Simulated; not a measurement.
## Si₆SO₁₁ — quadrupolar parameters

The cell is a computed structure from the Materials Project (it need not be an observed phase), relaxed with PBE at fixed cell and then changed (atom 14 (O) replaced by S, ions relaxed).

```yaml
crystal:
  lattice:
    - [-4.45849, 4.45849, 4.45849]
    - [4.45849, -4.45849, 4.45849]
    - [4.45849, 4.45849, -4.45849]
  atoms:
    - { symbol: Si, position: [0.55622, 0.77612, 0.27644] }
    - { symbol: Si, position: [0.74706, 0.47233, 0.22496] }
    - { symbol: Si, position: [0.25294, 0.72528, 0.47790] }
    - { symbol: Si, position: [0.27846, 0.53647, 0.78066] }
    - { symbol: Si, position: [0.44378, 0.21990, 0.72022] }
    - { symbol: Si, position: [0.72154, 0.25801, 0.50220] }
    - { symbol: O, position: [0.62864, 0.34282, 0.96720] }
    - { symbol: O, position: [0.32201, 0.62553, 0.62700] }
    - { symbol: O, position: [0.71775, 0.03177, 0.42542] }
    - { symbol: O, position: [0.46031, 0.71381, 0.02758] }
    - { symbol: O, position: [0.00000, 0.58598, 0.31336] }
    - { symbol: O, position: [0.53969, 0.25351, 0.56728] }
    - { symbol: O, position: [0.68495, 0.65155, 0.31587] }
    - { symbol: S, position: [0.00000, 0.50859, 0.79178] }
    - { symbol: O, position: [0.31505, 0.96660, 0.63092] }
    - { symbol: O, position: [0.28225, 0.31403, 0.70767] }
    - { symbol: O, position: [0.67799, 0.30353, 0.30499] }
    - { symbol: O, position: [0.37136, 0.71418, 0.33856] }
```

Sites (sets of like atoms) are named by element and the number of their first atom in this list.

Method: Kohn–Sham DFT, PBE, plane waves and PAW (field gradients read without the response of the frozen cores, which leaves them typically 4 to 6 % off), scalar-relativistic, 420 eV cutoff, Γ-centred 4×4×4 k-points, Fermi–Dirac smearing 0.02 eV.

C_Q = eQV_zz/h, which is 24.18 MHz for Q = 1 b and V_zz = 10²¹ V/m²; η = (V_xx − V_yy)/V_zz. Directions are in the Cartesian axes of the cell vectors above, for the atom listed; none is given where the gradient is under 0.02 or η is above 0.95.

```tsv
site	first atom	first shell	V_zz (10²¹ V/m²)	η	direction of V_zz (x, y, z)
Si1	1	4 O at 1.62–1.63 Å	-1.32	0.43	0.98 -0.16 0.07
Si2	2	4 O at 1.62–1.63 Å	-0.35	0.67	-0.11 0.99 0.05
Si4	4	3 O at 1.63–1.64 Å, 1 S at 2.12 Å	1.16	0.21	0.29 0.44 0.85
O7	7	2 Si at 1.63 Å, angle 160°	11.00	0.04	0.65 0.75 0.06
O8	8	2 Si at 1.63 Å, angle 148°	10.17	0.21	0.14 0.73 -0.67
O9	9	2 Si at 1.63 Å, angle 142°	10.14	0.28	0.79 -0.12 0.60
O10	10	2 Si at 1.63–1.64 Å, angle 147°	10.09	0.18	0.67 0.74 0.01
O11	11	2 Si at 1.62 Å, angle 160°	10.85	0.06	0.00 0.71 0.71
O13	13	2 Si at 1.62–1.63 Å, angle 151°	10.50	0.12	0.79 -0.60 0.08
S	14	2 Si at 2.12 Å, angle 112°	-13.48	0.72	0.21 -0.69 0.69
```

At O8, O9, O10 and O13 V_zz runs parallel to the line that joins its two neighbours (within 2°) in each case. At O7 and O11 V_zz points along the line of its two bonds (within 2°) in each case. At S V_zz stands upright on the plane of its two bonds (within 1°).

The relaxation (11 steps) took 3.5 min of wall time (3.5 min of CPU time) and 0.88 GiB at its peak, on 1 thread of AMD EPYC 9R14 (Zen 4) (x86_64; 16 cores open to the job, memory cap 3.0 GiB, no GPU), a shared host with a load of 0.1 a core.
